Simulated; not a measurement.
The calculation used an electronic-structure code, DFT PBE, scalar-relativistic, plane waves, PAW. Settings: cutoff 420 eV, Γ-centred meshes spaced at most about 0.3 Å⁻¹, and about 0.25 Å⁻¹ or finer for metals (2π included), Gaussian smearing. No spin polarisation in the final relaxations.

All energies are static (0 K, no zero-point motion).

Two relaxed structures of Cd₃S₂:

A.

```cif
data_structure
_symmetry_space_group_name_H-M 'Pm-3m'
_symmetry_Int_Tables_number 221
_cell_length_a 5.1245
_cell_length_b 5.1245
_cell_length_c 5.1245
_cell_angle_alpha 90.000
_cell_angle_beta 90.000
_cell_angle_gamma 90.000
_cell_volume 134.58
loop_
_atom_site_label
_atom_site_type_symbol
_atom_site_symmetry_multiplicity
_atom_site_Wyckoff_symbol
_atom_site_fract_x
_atom_site_fract_y
_atom_site_fract_z
_atom_site_occupancy
Cd1 Cd 3 c 0.00000 0.50000 0.50000 1
S1 S 1 a 0.00000 0.00000 0.00000 1
S2 S 1 b 0.50000 0.50000 0.50000 1
```

B.

```cif
data_structure
_symmetry_space_group_name_H-M 'R-3m:H'
_symmetry_Int_Tables_number 166
_cell_length_a 8.0037
_cell_length_b 8.0037
_cell_length_c 8.3466
_cell_angle_alpha 90.000
_cell_angle_beta 90.000
_cell_angle_gamma 120.000
_cell_volume 463.04
loop_
_atom_site_label
_atom_site_type_symbol
_atom_site_symmetry_multiplicity
_atom_site_Wyckoff_symbol
_atom_site_fract_x
_atom_site_fract_y
_atom_site_fract_z
_atom_site_occupancy
Cd1 Cd 9 d 0.83333 0.16667 0.16667 1
S1 S 6 c 0.00000 0.00000 0.71818 1
```

Question: Which is lower in energy, and by how much?

Answer: B is lower, by 162 meV/atom. A has space group Pm-3m (No. 221), 26.9 Å³/atom and no gap on its mesh; B has space group R-3m (No. 166), 30.9 Å³/atom and no gap. Counting S atoms around Cd (those within 1.25 times the shortest such distance or 1.15 times the sum of covalent radii), A and B both have Cd 2. The lower one is the more open, so pressure narrows the difference. Even the lower one lies +0.06 eV/atom against the reference forms of the elements (uncorrected), so neither is stable at this level. Both come from invented guesses. A third cell relaxed alike, in P-3m1, lies 0.36 eV/atom below the lower of the two.

Cells relaxed within their symmetry can be saddle points.

B's advantage of 162 meV/atom probably comes from how sulfur is bonded, which the equal Cd counts conceal. In A, an antiperovskite arrangement, one sulfur centres a Cd octahedron while the other sits in a large cuboctahedral cage, too far from any Cd for a normal bond. In B every sulfur is equivalent and caps a trigonal pyramid of close Cd neighbours, so no anion is left underbonded, at the price of a more open packing.

Both structures keep Cd in linear coordination, whereas Cd in CdS prefers a tetrahedron of sulfur. This suggests why even B fails to gain energy over the elements, although Cd–S bonding is strongly exothermic. The absence of a gap fits the composition: Cd²⁺ and S²⁻ leave surplus electrons, which probably enter states of largely Cd 5s character, with no short Cd–Cd bonds to localise them. The P-3m1 cell shows that the composition can bind relative to the elements, but not that it would resist separation into CdS and Cd metal.

Cost: 3 of the runs behind this (PBE cell relaxation; inputs of 5 atoms) needed 30 s to 2.2 min of wall time each, on one thread of Intel Xeon Platinum 8488C (Sapphire Rapids). Launch command: `dft run input.yaml --threads 1 --pin off --max-ram 2560MiB --backend cpu --events-out ev --progress --plain --runs-dir out`. The hosts were shared with other jobs. The program was a development build.
